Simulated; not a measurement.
A strain series on BaO (CsCl type): uniaxial along z, other directions held

BaO built on the CsCl prototype, relaxed with r2SCAN in a plane-wave code, then strained (uniaxial along z, other directions held; changes of length per length, axes as in the cell below) with the atoms relaxed again within the symmetry that is left. Space group Pm-3m (No. 221), cubic; conventional cell a = 3.319 Å, 18.28 Å³ an atom. Around Ba lie 8 O at 2.87 Å; around O lie 8 Ba at 2.87 Å. Spin-unpolarised throughout. Whether this structure exists isn't addressed.

```
Ba O
1.0
     3.31891    0.00000    0.00000
     0.00000    3.31891    0.00000
     0.00000    0.00000    3.31891
Ba O
1 1
Direct
  0.00000 0.00000 0.00000
  0.50000 0.50000 0.50000
```

Gaps are the least over each mesh (PBE 8×8×8, r2SCAN 8×8×8, HSE06 6×6×6 when unstrained) and the special points, which keep their unstrained names; stress is the change from the unstrained cell, compression positive.

```csv
strain (%),"gap, PBE (eV)","gap, r2SCAN (eV)","gap, HSE06 (eV)","edges, HSE06","stress along the strain, r2SCAN (GPa)","energy rise, r2SCAN (meV/atom)"
-2.97,1.732,2.157,3.060,Γ,+7.99,13.2
-2.14,1.769,2.192,3.097,Γ,+5.63,6.8
-1.71,1.787,2.209,3.114,Γ,+4.44,4.3
0.0,1.858,2.275,3.175,Γ,0.00,0.0
+0.44,1.853,2.268,3.170,Γ,-1.08,0.3
+2.69,1.816,2.226,3.133,Γ,-6.26,9.8
```

Between zero and the nearest strains the slope of the HSE06 gap against strain is +0.036 eV per percent for negative and -0.011 for positive strain; it falls either way, as happens when edge states split or other valleys take over.

Spin-orbit coupling is left out.

The meshes of the hybrids are coarse, so their gaps aren't converged to the digits shown.

Time and hardware: 21 timed runs behind this (inputs of 2 atoms) took 0.92 s to 2.5 min of wall time each (median 4.7 s), on 2 to 4 threads of Arm Neoverse N1 (where recorded). For example: PBE single point (5 runs), 0.92 to 2.6 s each on 4 threads; PBE band structure, 4.6 s on 2 threads; PBE relaxation, 20 s on 2 threads; HSE06 single point (6 runs), 27 s to 2.5 min each on 2 to 4 threads. Each time covers all that its run computed. Some hosts were shared, and the program was a development build.
